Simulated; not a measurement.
All numbers below come from an electronic-structure code, DFT PBE, scalar-relativistic, plane waves, PAW. All cells share a 420 eV cutoff and Γ-centred k meshes spaced at most about 0.3 Å⁻¹ (about 0.25 or finer for metals, 2π included). No spin polarisation.

These are static total energies at zero pressure.

Problem. Which of these relaxed structures of Ti3C is the lowest in energy?
1.

```xyz
8
Lattice="2.6634 -4.5365 0.0000 2.6634 4.5365 0.0000 -1.9046 0.0000 4.8385" Properties=species:S:1:pos:R:3 pbc="T T T"
Ti    0.8039    0.0000    1.2287
Ti    2.6184    0.0000    3.6098
Ti    3.5711    1.5509    1.1616
Ti   -0.1488    1.5509    3.6769
Ti   -0.1488   -1.5509    3.6769
Ti    3.5711   -1.5509    1.1616
C     2.6634   -3.0287    0.0000
C     2.6634    3.0287    0.0000
```

2.

```xyz
4
Lattice="-1.5406 2.0950 4.5447 1.5406 -2.0950 4.5447 1.5406 2.0950 -4.5447" Properties=species:S:1:pos:R:3 pbc="T T T"
Ti    0.0000    2.0950    0.0000
Ti    0.0000    2.0950    3.1145
Ti    1.5406    0.0000    1.4302
C     0.0000    0.0000    0.0000
```

Solution. 2. The other, cell 1, lies 14 meV/atom higher. Forms: cell 2 Immm; cell 1 C2/m. Counting Ti atoms around C (those within 1.25 times the shortest such distance or 1.15 times the sum of covalent radii): cell 2 has C 6; cell 1 has C 6. Both come from invented guesses. The lowest form computed isn't among them: it has space group P-3m1 (No. 164), 14.4 Å³/atom and lies 14 meV/atom below the best shown.

For metals, differences of a few meV/atom aren't resolved. Cells relaxed within their symmetry can be saddle points. Some candidate types were left out of the draw beforehand, so a known form may be missing.
